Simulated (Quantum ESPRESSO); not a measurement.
Crystal: GaF.

```xyz
2
Lattice="0.0000 2.8462 2.8462 2.8462 0.0000 2.8462 2.8462 2.8462 0.0000" Properties=species:S:1:pos:R:3 pbc="T T T"
Ga    1.4469    1.4196    1.4068
F    -0.0146   -0.0105   -0.0044
```

The cell was built by a generator and needn't be a form met in nature.

The cell isn't the ideal one: atoms moved at random, drawn with an rms of 0.02 Å.

* Program: Quantum ESPRESSO 7.5
* Task: Berry-phase polarisation
* Functional: PBE
* Potentials or basis: JTH 2.0 PBE
* Cutoff: 707 eV
* Density cutoff: 4245 eV
* k mesh: 6 × 6 × 6
* Occupations: fermi-dirac, width 0.05 eV
* Spin: no spin polarisation
* Mixing beta: 0.5
* Most SCF iterations: 120
* SCF threshold: 4e-10 Ry
* k points per string: 12 × 12 × 12

The first run showed a gap, so the response started from a second, tighter run with fixed occupations.

What formal polarisation does the Berry-phase calculation give along the three lattice vectors?

-1.066, 1.754, 1.769 C/m², each defined up to a quantum of 1.398, 1.398, 1.398 C/m², that is -0.762, 1.254, 1.265 of the quanta. A formal value alone isn't measurable: only its change along an insulating path is.

Berry phases in units of 2π:
```csv
direction,ionic,electronic,their sum is defined modulo
a1,0.150,-0.912,1
a2,0.265,0.990,1
a3,0.308,0.957,1
```

The Quantum ESPRESSO run behind this (2 atoms in its input) needed 6.5 min on one thread of Intel Xeon at 2.5 GHz (Skylake/Cascade Lake). The host was shared, so the time is rough.
